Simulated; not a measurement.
Runs of the program on NiO. It takes space group Pm-3m (No. 221, cubic). Conventional cell: a = 2.505 Å, b = 2.505 Å, c = 2.505 Å, α = 90.00°, β = 90.00°, γ = 90.00°. Around Ni (site symmetry m-3m) lie 8 O at 2.17 Å. O (site symmetry m-3m) has 8 Ni at 2.17 Å as nearest neighbours. Measurements of this composition are mostly on another form, of space group No. 225.

```csv
spin,fixed moment (μB),k mesh,gap on the mesh (eV),pressure (GPa),moment (μB)
"collinear, ferromagnetic start",-,11 × 11 × 11,none,23.8,0.00
"collinear, ferromagnetic start",0.8,9 × 9 × 9,-,(b),0.80
"collinear, random start",-,11 × 11 × 11,none,23.8,0.00
"collinear, ferromagnetic start",1.5,9 × 9 × 9,-,29.1,1.50
"collinear, ferromagnetic start",1.0,9 × 9 × 9,-,(a),1.00
"collinear, ferromagnetic start",2.0,9 × 9 × 9,-,32.9,2.00
"collinear, program default start",0.0,9 × 9 × 9,-,23.8,0.00
"collinear, ferromagnetic start",0.2,9 × 9 × 9,-,23.9,0.20
"collinear, ferromagnetic start",0.5,9 × 9 × 9,-,24.5,0.50
"collinear, ferromagnetic start",1.2,9 × 9 × 9,-,27.3,1.20
off,-,11 × 11 × 11,none,23.8,-
```

Alike in all rows: task single point; level PBE; potentials or basis built-in PAW; cell as given; cutoff (eV) 420; smearing fermi-dirac 0.05 eV.

Problem. Estimate the missing entries.

Solution. (a) 26.3; (b) 25.5.

Caveats: the total moment is fixed, so each spin has its own Fermi level (some runs); the thresholds are loose for stress (some runs); a cell with one magnetic atom can't hold antiferromagnetic order, which such compounds often take (some runs); semilocal functionals often make such compounds metallic where correlation or magnetic order opens a gap, which also shifts bond lengths (some runs); the starting moments weren't kept (some runs); the pressure on the cell as given is tens of GPa (some runs).

A gap of «none» marks a metal or a gap under the smearing width.

Run times: 11 timed runs behind this (PBE single point; inputs of 2 atoms) took 1.4 to 15 s of wall time each (median 2.6 s), on 2 threads of AMD EPYC 7571. Launch command: `dft run input.yaml --threads 2 --pin off --max-ram 5632MiB --backend cpu --events-out ev --progress --plain --runs-dir out`. The hosts were shared, so the times are rough. The program was a development build.
